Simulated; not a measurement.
## Trial structures of Zn3F: starts and ends

Level of theory: DFT PBE, scalar-relativistic, plane waves, PAW. All cells share a 420 eV cutoff and Γ-centred k meshes spaced at most about 0.3 Å⁻¹ (about 0.25 or finer for metals, 2π included). No spin polarisation in the final relaxations.

Each guess was relaxed in cell and atoms at zero pressure, within the symmetry of its start. All energies are static (0 K, no zero-point motion). Coordination counts Zn atoms around F (those within 1.25 times the shortest such distance or 1.15 times the sum of covalent radii; a plus sign parts nearer from farther groups; the shortest distance is added where it is long for a bond).

```tsv
guess	made from	start group	V start (Å³/atom)	end group	V end (Å³/atom)	coordination at the end	gap on mesh (eV)	E over the lowest end (meV/atom)
1	TcBr3 type	P6_3/mcm	14.0	?	?	?	?	?
2	Nb3Au type	Cmmm	14.5	Cmmm	14.4	F 4 from 2.3 Å	0	0
3	CdAu3 type	Pm-3m	11.5	Pm-3m	15.5	F 12 from 2.8 Å	0	220
4	MgSn3 type	P-6m2	14.1	P-6m2	13.9	F 6 from 2.4 Å	0	6
5	random cell	P4/mmm	15.2	P4/mmm	15.8	F 8 from 2.8 Å	0	228
6	Rb3Hg type	Fm-3m	18.5	Fm-3m (BiF3 (D0_3))	15.4	F 8+6 from 2.7 Å	0	227
7	FeNi3 type	I4/mmm	14.8	I4/mmm	14.9	F 12 from 2.6 Å	0	160
```

Guess 1 as it starts:

```
CELL_PARAMETERS angstrom
5.15038 0.00000 0.00000
-2.57519 4.46036 0.00000
0.00000 0.00000 4.86693
ATOMIC_POSITIONS crystal
Zn 0.29978 0.29978 0.25000
Zn 0.70022 0.70022 0.75000
Zn 0.70022 0.00000 0.25000
Zn 0.00000 0.70022 0.25000
Zn 0.29978 0.00000 0.75000
Zn 0.00000 0.29978 0.75000
F 0.00000 0.00000 0.00000
F 0.00000 0.00000 0.50000
```

**Question.** Predict the end of this guess and its energy over the lowest end.

**Answer.** It ends in space group P6_3/mcm (No. 193), with a = 5.086 Å, c = 5.345 Å, 15.0 Å³/atom and no gap. It lies 48 meV/atom over the lowest end, above guess 4 and below guess 7. Counting Zn atoms around F, this end has F 6 from 2.4 Å and the lowest (guess 2) has F 4 from 2.3 Å.

```xyz
8
Lattice="5.0855 0.0000 0.0000 -2.5428 4.4042 0.0000 0.0000 0.0000 5.3452" Properties=species:S:1:pos:R:3 pbc="T T T"
Zn    0.9964    1.7258    1.3363
Zn    1.5464    2.6784    4.0089
Zn    3.0928    0.0000    1.3363
Zn   -1.5464    2.6784    1.3363
Zn    1.9928    0.0000    4.0089
Zn   -0.9964    1.7258    4.0089
F     0.0000    0.0000    0.0000
F     0.0000    0.0000    2.6726
```

The zero of energy is the elements' standard structures at the same level (F₂ as a molecule); no fitted shifts are applied.

**Question.** Is the lowest end bound against the elements?

**Answer.** Yes: its formation energy is −0.59 eV/atom. Whether it is stable depends on the other phases of the system, which aren't compared here.

For metals, differences of a few meV/atom aren't resolved. In Cmmm, P-6m2, I4/mmm, Pm-3m, Fm-3m and others an odd number of electrons in the primitive cell allows no gap without spin; a larger cell or a magnetic state could open one. Cells relaxed within their symmetry can be saddle points. A lower structure may well exist outside this small set. Some types were kept out of the candidates beforehand, so the set may lack a known form.

Time and hardware: 7 of the runs behind this (PBE cell relaxation; inputs of 4 to 8 atoms) needed 27 s to 9.4 min of wall time each (median 4.5 min), on one thread of Arm Neoverse V1. Launch command: `dft run input.yaml --threads 1 --pin off --max-ram 2560MiB --backend cpu --events-out ev --progress --plain --runs-dir out`. The hosts were shared with other jobs. The program was a development build.
